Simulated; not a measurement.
# PdS: levels along high-symmetry lines

```
Pd S
1.0
     0.00000    2.52654    2.52654
     2.52654    0.00000    2.52654
     2.52654    2.52654    0.00000
Pd S
1 1
Direct
  0.00000 0.00000 0.00000
  0.50000 0.50000 0.50000
```

Atoms are numbered in the order listed.

The conventional cell has a = 5.053 Å, b = 5.053 Å, c = 5.053 Å, α = 90.00°, β = 90.00°, γ = 90.00°. Pd (atom 1) is surrounded by 6 S at 2.53 Å. Around S (atom 2) lie 6 Pd at 2.53 Å.

The structure comes from a relaxation in the same program, started in the rocksalt type, and has space group Fm-3m. Whether it is a known phase or the ground state wasn't checked.

Spin polarisation is left out, and whether a magnetic state lies lower isn't shown here.

Theory: DFT, PBE, all-electron LAPW, scalar-relativistic.

Settings: a Γ-centred 12×12×12 k mesh, Fermi–Dirac smearing of 0.08 eV, basis error target 1 meV/atom, no spin polarisation.

Points in fractions of the reciprocal vectors of this cell: Γ (0, 0, 0), X (0.5, 0, 0.5), U (0.625, 0.25, 0.625), K (0.375, 0.375, 0.75), L (0.5, 0.5, 0.5), W (0.5, 0.25, 0.75). The path joins them by straight lines in the order Γ–X–U–K–Γ–L–W–X; legs that retrace an earlier one aren't tabulated. Energies are in eV from the Fermi level.

Q: Metal or insulator at this level of theory?

A: No gap opens: metallic or semimetallic.

Q: Tabulate bands 20 to 24, counted from the lowest band of the run, along the path.

A: 
```
k (1/Å)  point  band 20  band 21  band 22  band 23  band 24
   0.00      Γ    -1.39    -1.39    -1.39     3.63    10.96
   0.31           -1.14    -1.14    -0.69     4.97     9.64
   0.62           -1.00    -1.00    -0.17     5.91     8.64
   0.93           -1.42    -1.42    -0.36     3.30     8.29
   1.24      X    -1.82    -1.82    -1.06     2.58     8.17
   1.35           -1.82    -1.79    -1.04     2.76     8.15
   1.46           -1.73    -1.53    -1.03     3.22     8.12
   1.57           -1.63    -1.03    -0.85     3.84     8.09
   1.68      U    -1.50    -1.06    -0.14     4.47     8.10
   1.87           -1.53    -0.95    -0.09     5.29     8.05
   2.06           -1.62    -0.78    -0.27     6.35     7.45
   2.25           -1.53    -0.95    -0.09     5.29     8.05
   2.44      K    -1.50    -1.06    -0.14     4.47     8.10
   2.77           -1.15    -1.07     1.77     5.62     8.35
   3.10           -1.22    -0.87     1.83     6.27     8.12
   3.43           -1.41    -1.11     0.01     4.93     9.24
   3.76      Γ    -1.39    -1.39    -1.39     3.63    10.96
   4.03           -1.70    -0.60    -0.60     4.53     9.46
   4.30           -1.75     0.69     0.69     5.46     8.71
   4.57           -1.52     1.84     1.84     4.64     7.74
   4.84      L    -1.38     2.35     2.35     4.11     7.04
   5.06           -1.43     1.53     1.94     4.87     6.83
   5.28           -1.53     0.29     0.90     6.10     6.52
   5.50           -1.62    -0.78    -0.27     6.35     7.45
   5.72      W    -1.79    -1.42    -0.88     6.30     8.73
   5.87           -1.72    -1.47    -0.90     5.33     8.30
   6.03           -1.74    -1.64    -0.96     3.94     8.15
   6.19           -1.82    -1.79    -1.03     2.94     8.15
   6.34      X    -1.82    -1.82    -1.06     2.58     8.17
```

Run time: the run behind this (2 atoms in its input) took 18 s of wall time on one thread (processor not recorded). The program was a development build.
